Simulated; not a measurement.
## Is this Sn₂Ge₃Te₅ structure a true minimum?

The cell was found from a structure generator's guess, not taken from experiment.

The calculation used DFT PBE, scalar-relativistic, plane waves, PAW. Cutoff 420 eV; k points 10×10×4 on the computed 10-atom cell (Γ-centred); Gaussian smearing, width 0.02 eV; no spin polarisation.

The cell below (10 atoms, space group Cm (No. 8)) is relaxed within its symmetry.

```yaml
crystal:
  lattice:
    - [7.50774, -2.17269, 0.01273]
    - [7.50774, 2.17269, 0.01273]
    - [-5.23722, 0.00000, 9.27633]
  atoms:
    - { symbol: Sn, position: [0.20061, 0.20061, 0.80161] }
    - { symbol: Sn, position: [0.60236, 0.60236, 0.39853] }
    - { symbol: Ge, position: [0.00317, 0.00317, 0.00376] }
    - { symbol: Ge, position: [0.80751, 0.80751, 0.20630] }
    - { symbol: Ge, position: [0.40203, 0.40203, 0.60555] }
    - { symbol: Te, position: [0.57151, 0.57151, 0.89233] }
    - { symbol: Te, position: [0.38218, 0.38218, 0.10059] }
    - { symbol: Te, position: [0.18324, 0.18324, 0.28040] }
    - { symbol: Te, position: [0.97278, 0.97278, 0.49335] }
    - { symbol: Te, position: [0.79059, 0.79059, 0.69658] }
```

For the test it was strained at random (σ = 1.5 % a component), the atoms were moved at random (σ = 0.05 Å), and all was relaxed again on a coarse 4×4×4 mesh (in the run’s order of axes) with 0.10 eV smearing, with no symmetry imposed.

Spin–orbit coupling, which can matter for Te, is left out.

Task: Does it come back?

Result: It returns, within 2 meV/atom of the unmoved cell on that mesh and with the same symmetry when read at 0.1 Å. So it is stable against the distortions that fit this cell and that this random move excites. Modes that don't fit the cell aren't tested.

Wall time of the runs with 10 atoms in the input, where recorded: PBE single point, 30 s; PBE cell relaxation (2 runs), 5.5 to 21 min each. They ran on 4 threads of Intel Xeon at 2.5 GHz (Skylake/Cascade Lake). Launch command: `dft run input.yaml --threads 4 --pin off --max-ram 8192MiB --backend cpu --events-out ev --progress --plain --runs-dir out`. This isn't a like-for-like benchmark. The hosts were shared, and the program was a development build.
